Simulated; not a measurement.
Computed with DFT PBE, scalar-relativistic, plane waves, PAW. Cutoff 420 eV, Γ-centred meshes of about 0.25 Å⁻¹ or finer for metals and 0.3 Å⁻¹ for insulators (2π included), Gaussian smearing. These runs have no spin polarisation.

This relaxed CaTaO₆ cell comes from a structure search over trial cells.

```yaml
crystal:
  lattice:
    - [4.02877, -2.90194, -0.03048]
    - [4.02877, 2.90194, -0.03048]
    - [-2.90996, 0.00000, 5.05840]
  atoms:
    - { symbol: Ca, position: [0.50000, 0.50000, 0.50000] }
    - { symbol: Ta, position: [0.00000, 0.00000, 0.00000] }
    - { symbol: O, position: [0.60767, 0.08964, 0.09008] }
    - { symbol: O, position: [0.39233, 0.91036, 0.90992] }
    - { symbol: O, position: [0.81359, 0.81359, 0.63827] }
    - { symbol: O, position: [0.18641, 0.18641, 0.36173] }
    - { symbol: O, position: [0.08964, 0.60767, 0.09008] }
    - { symbol: O, position: [0.91036, 0.39233, 0.90992] }
```

Wave vectors count in units of this cell's reciprocal vectors.

Question: Is this structure dynamically stable, and if not, what does it turn into?

Answer: No. The phonons on a 2×2×1 q mesh of the computed 8-atom cell go imaginary, to 131i cm⁻¹ at q = (0.00, 0.00, 0.00). (Phonon run: 8×8×6 k mesh, Gaussian smearing of 0.10 eV.) With atoms moved at random and symmetry off, it falls by 61 meV/atom into C2 (No. 5). Conventional cell: a = 7.977 Å, b = 5.306 Å, c = 5.868 Å, β = 120.3°. Ca is surrounded by 8 O at 2.45–2.62 Å, 2 O at 3.38 Å, 2 O at 3.54 Å and 4 Ta at 3.59–3.67 Å; Ta is surrounded by 2 O at 1.85 Å, 4 O at 2.10–2.13 Å, 2 O at 2.80 Å, 2 O at 3.03 Å and 4 Ca at 3.59–3.67 Å; O on its first site has 1 O at 1.39 Å, 1 Ta at 2.13 Å and 1 Ca at 2.45 Å; O on its second site is surrounded by 1 O at 1.39 Å, 1 Ta at 2.10 Å and 1 Ca at 2.50 Å; 1 more site not described.

```
Ca Ta O
1.0
     3.98859   -2.65278    0.00000
     3.98859    2.65278    0.00000
    -2.95707    0.00000    5.06860
Ca Ta O
1 1 6
Direct
  0.57156 0.42844 0.50000
  0.98788 0.01212 0.00000
  0.62341 0.98077 0.10031
  0.40975 0.81024 0.89819
  0.68600 0.98685 0.67242
  0.01315 0.31400 0.32758
  0.18976 0.59025 0.10182
  0.01923 0.37659 0.89969
```

Spin–orbit coupling, which can matter for Ta, is left out. An odd number of electrons in the primitive cell allows no gap without spin; a larger cell or a magnetic state could open one. The cell is a metal run without spin; a magnetic state may lie lower. Phonons of metals hang on the k mesh and the smearing.

Wall-clock times, where recorded: PBE cell relaxation (2 runs, 8 atoms), 2.3 to 4.5 min each on 1 to 4 threads; PBE phonon run, 21 min on 3 threads. They ran on Intel Xeon at 2.7 GHz. Launch command of the longest: `dft run input.yaml --threads 3 --pin off --max-ram 7680MiB --backend cpu --events-out ev --progress --plain --runs-dir out`. This isn't a like-for-like benchmark. The hosts were shared with other jobs. The program was a development build.
